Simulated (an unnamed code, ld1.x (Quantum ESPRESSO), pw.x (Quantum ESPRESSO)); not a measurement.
**pw.x on diamond H: one setting changed**

Potential: norm-conserving RRKJ (Kleinman–Bylander form), ld1.x (Quantum ESPRESSO) 7.5, PBE; core none, reference 1s1; waves: 1s (bound): rc 1.35 bohr; 2p channel at 0.2 Ry: rc 1.25 bohr; local part: all-electron potential smoothed inside 1.30 bohr (lloc = -2); core correction: none; rho0 0.005.

The reference run (k-mesh 15³, cutoffs 110/440 Ry, Fermi–Dirac 0.01 Ry, mixing_beta 0.4, conv_thr 1e-9, no spin) gives -0.24 GPa at 3.427 Å³/atom, where all-electron LAPW gives -0.21 GPa. This run, with its own iteration cap, changes k-mesh points per axis to 1, a wrong or extreme entry chosen on purpose.

```
&control
  calculation='scf', prefix='x', pseudo_dir='./', outdir='./tmp', tstress=.true., disk_io='none'
/
&system
  ibrav=0, nat=2, ntyp=1, ecutwfc=110, ecutrho=440, nbnd=8,
  occupations='smearing', smearing='fd', degauss=0.01
/
&electrons
  conv_thr=1e-09, mixing_beta=0.4, electron_maxstep=70
/
ATOMIC_SPECIES
H 1.0 H.UPF
CELL_PARAMETERS angstrom
  0.00000000 1.50766447 1.50766447
  1.50766447 0.00000000 1.50766447
  1.50766447 1.50766447 0.00000000
ATOMIC_POSITIONS crystal
H 0.0000 0.0000 0.0000
H 0.2500 0.2500 0.2500
K_POINTS automatic
1 1 1 0 0 0
```

```bash
pw.x < H.scf.in > H.scf.out
```

**Question.** How does the run end?

**Answer.** It converges in 5 iterations; the free energy moves by -8.40 eV/atom and the pressure by -299.10 GPa. The result is not a property of the crystal.

```
Message from routine setup:
     using ibrav=0 with symmetry is DISCOURAGED, use correct ibrav instead
     lattice parameter (alat)  =       4.0292  a.u.
     unit-cell volume          =      46.2531 (a.u.)^3
     number of electrons       =         2.00
     number of Kohn-Sham states=            8
     kinetic-energy cutoff     =     110.0000  Ry
     charge density cutoff     =     440.0000  Ry
     scf convergence threshold =      1.0E-09
     Exchange-correlation= PBE
     number of k points=     1  Fermi-Dirac smearing, width (Ry)=  0.0100
     iteration #  1     ecut=   110.00 Ry     beta= 0.40
     total energy              =      -3.43608906 Ry
     estimated scf accuracy    <       0.00152765 Ry
     iteration #  2     ecut=   110.00 Ry     beta= 0.40
     total energy              =      -3.43607818 Ry
     estimated scf accuracy    <       0.00055295 Ry
     iteration #  3     ecut=   110.00 Ry     beta= 0.40
     total energy              =      -3.43608381 Ry
     estimated scf accuracy    <       0.00000007 Ry
     iteration #  4     ecut=   110.00 Ry     beta= 0.40
     total energy              =      -3.43608394 Ry
     estimated scf accuracy    <       0.00000001 Ry
     iteration #  5     ecut=   110.00 Ry     beta= 0.40
     the Fermi energy is    13.8320 ev
!    total energy              =      -3.43608394 Ry
     estimated scf accuracy    <          8.1E-10 Ry
     smearing contrib. (-TS)   =       0.00000000 Ry
     The total energy is F=E-TS. E is the sum of the following terms:
     one-electron contribution =      -0.30750405 Ry
     hartree contribution      =       0.05041215 Ry
     xc contribution           =      -1.28827242 Ry
     ewald contribution        =      -1.89071962 Ry
     convergence has been achieved in   5 iterations
          total   stress  (Ry/bohr**3)                   (kbar)     P=    -2993.37
     Message from routine punch:
     Nothing written, as per user request (disk_io='none')
```

The run took about 0.3 s on one core of a shared host (Neoverse-V1, 32 threads, 247 GiB, load 18).
